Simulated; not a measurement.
Method: DFT PBE, scalar-relativistic, plane waves, PAW. All cells share a 420 eV cutoff and Γ-centred k meshes spaced about 0.3 Å⁻¹ or finer (0.25 for metals, 2π included). No spin polarisation in the final relaxations.

Temperature and zero-point effects are left out. All come from trial cells, and lower structures may exist.

Question: These unrelaxed guesses for ZnTe₃P₂Pt are each relaxed within their symmetry. Order them by the energy at which they end, lowest first.
A.

```xyz
7
Lattice="5.5424 0.0000 0.0000 0.0000 5.5424 0.0000 0.0000 0.0000 6.8714" Properties=species:S:1:pos:R:3 pbc="T T T"
Zn    2.7712    2.7712    6.7085
Te    2.7712    0.0000    1.0954
Te    0.0000    2.7712    1.0954
Te    2.7712    2.7712    3.7481
P     0.0000    0.0000    2.4793
P     0.0000    0.0000    0.3931
Pt    0.0000    0.0000    5.4066
```

B.

```xyz
7
Lattice="3.4952 2.0179 4.8933 -3.4952 2.0179 4.8933 0.0000 -4.0359 4.8933" Properties=species:S:1:pos:R:3 pbc="T T T"
Zn    0.0000    0.0000    0.0000
Te    0.0000    2.0179    4.8933
Te   -1.7476   -1.0090    4.8933
Te    1.7476   -1.0090    4.8933
P     0.0000    0.0000   10.3287
P     0.0000    0.0000    4.3512
Pt    0.0000    0.0000    7.3399
```

C.

```xyz
7
Lattice="4.3134 0.0000 0.0000 0.0000 4.3134 0.0000 0.0000 0.0000 9.6593" Properties=species:S:1:pos:R:3 pbc="T T T"
Zn    2.1567    2.1567    0.0000
Te    0.0000    0.0000    2.1046
Te    0.0000    0.0000    7.5547
Te    2.1567    2.1567    4.8296
P     2.1567    2.1567    7.7326
P     2.1567    2.1567    1.9266
Pt    0.0000    0.0000    4.8296
```

Answer: C (ends in P4/mmm, 0 meV/atom), B (ends in R-3m, 175 meV/atom), A (ends in P4mm, 198 meV/atom). Even the lowest end lies +0.05 eV/atom against the elements.

Spin–orbit coupling, which can matter for Pt and Te, is left out. The P4/mmm cell has imaginary phonons, to 21i cm⁻¹ on its k mesh, which in a cell without a gap can be an artefact. Without a clear test, and held by symmetry: R-3m and P4mm. Some types were kept out of the candidates beforehand, so the set may lack a known form.

Time and hardware: 6 of the runs behind this (PBE cell relaxation; inputs of 7 atoms) took 1.9 to 5.7 min of wall time each (median 2.7 min), on one thread of Intel Xeon at 2.5 GHz (Skylake/Cascade Lake). Launch command: `dft run input.yaml --threads 1 --pin off --max-ram 2560MiB --backend cpu --events-out ev --progress --plain --runs-dir out`. The hosts were shared with other jobs. The program was a development build.
